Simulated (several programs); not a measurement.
**What each method gives for LiBr (wurtzite)**

Wurtzite LiBr, relaxed with r2SCAN in the unnamed code, was computed with several methods. Space group P6_3mc (No. 186), hexagonal; a = 4.158 Å, c = 6.687 Å in the conventional setting, 25.03 Å³ an atom. Li is surrounded by 4 Br at 2.53–2.54 Å; Br is surrounded by 4 Li at 2.53–2.54 Å. Computed, not measured; no magnetism was allowed, and whether the structure is a known phase isn't checked.

```cif
data_structure
_symmetry_space_group_name_H-M 'P6_3mc'
_symmetry_Int_Tables_number 186
_cell_length_a 4.1577
_cell_length_b 4.1577
_cell_length_c 6.6867
_cell_angle_alpha 90.000
_cell_angle_beta 90.000
_cell_angle_gamma 120.000
_cell_volume 100.11
loop_
_atom_site_label
_atom_site_type_symbol
_atom_site_symmetry_multiplicity
_atom_site_Wyckoff_symbol
_atom_site_fract_x
_atom_site_fract_y
_atom_site_fract_z
_atom_site_occupancy
Li1 Li 2 b 0.33333 0.66667 0.99773 1
Br1 Br 2 b 0.33333 0.66667 0.37727 1
```

Gaps and times are for a single point on this cell; volume and bulk modulus come from each method's own relaxation or energy curve at fixed shape, which is too stiff where a cell has free coordinates or axes. Times are rough, from shared hosts (Arm Neoverse V2; Intel Xeon Platinum 8488C). A double dagger marks a value from a curve with shape and coordinates held. A star marks a curve whose lowest point is an end point. PM6 (MOPAC), PM7 (MOPAC), GFN1-xTB (tblite), GFN2-xTB (tblite) treat a cluster of cells at its zone centre, which samples few k points: where these miss a band edge, the gap comes out too large for that reason alone. Gaps from k meshes are read at a limited set of points (mesh, symmetry points, PBE's band edges), so each method's own least gap may be somewhat smaller. Force fields have no electrons; where one was fitted to this phase, its volume and modulus reflect the fit. xTB and the PM methods were fitted mostly to molecules, and can miss a solid's gap by electronvolts. Minimal bases can be far off for gaps. Times of the plane-wave ladder aren't listed, since it ran on unlike processors and cards. GLLB-SC's gap includes the derivative discontinuity. G0W0 is at finite bands, cutoff and mesh. d marks a direct gap, i an indirect one (no mark: not told apart), a dash a value that wasn't computed or didn't pass its checks.

```tsv
method	kind	gap (eV)	own volume (Å³/atom)	bulk modulus (GPa)	atoms computed	processor time
ffield.eim (LAMMPS)	force field	–	–	–	4	–
light PBE (260 eV and a coarse mesh)	light plane-wave	5.00 d	25.57‡	21‡	4	1.4 s
GFN1-xTB (tblite)	tight binding	2.44	24.58‡	30‡	cluster	–
PM7 (MOPAC)	semi-empirical	12.07	–	–	cluster	–
GFN2-xTB (tblite)	tight binding	9.26	27.94*‡	20*‡	cluster	–
PM6 (MOPAC)	semi-empirical	11.29	–	–	cluster	–
PBE/SZV (CP2K)	small basis	4.37 d	–	–	4	–
PBE	semilocal	4.97 d	25.64	19‡	4	–
PBE/single zeta (GPAW)	small basis	4.23 d	–	–	4	–
PBE/DZVP (CP2K)	small basis	4.99 d	26.00‡	18‡	4	–
r2SCAN	semilocal	5.64 d	25.03	21‡	4	–
GLLB-SC (GPAW)	model potential	8.51	–	–	4	–
G0W0@r2SCAN (140 eV screening cutoff)	many-body	7.77	–	–	4	–
G0W0@PBE (210 eV screening cutoff)	many-body	7.53	–	–	4	–
```

Against r2SCAN (5.64 eV) and with closed or daggered gaps left aside, the nearest gap at the points sampled is that of light PBE (260 eV and a coarse mesh) (-0.64 eV) and the farthest that of PM7 (MOPAC) (+6.43 eV). r2SCAN is only a yardstick of convenience: semilocal gaps usually lie below measured ones, which GLLB-SC and hybrids aim to mend.

Volumes against r2SCAN's: PBE +2.5 %.

Relaxed on its own, the cell leaves this structure with ffield.eim (LAMMPS), so no volume is listed.

Spin-orbit coupling is left out.
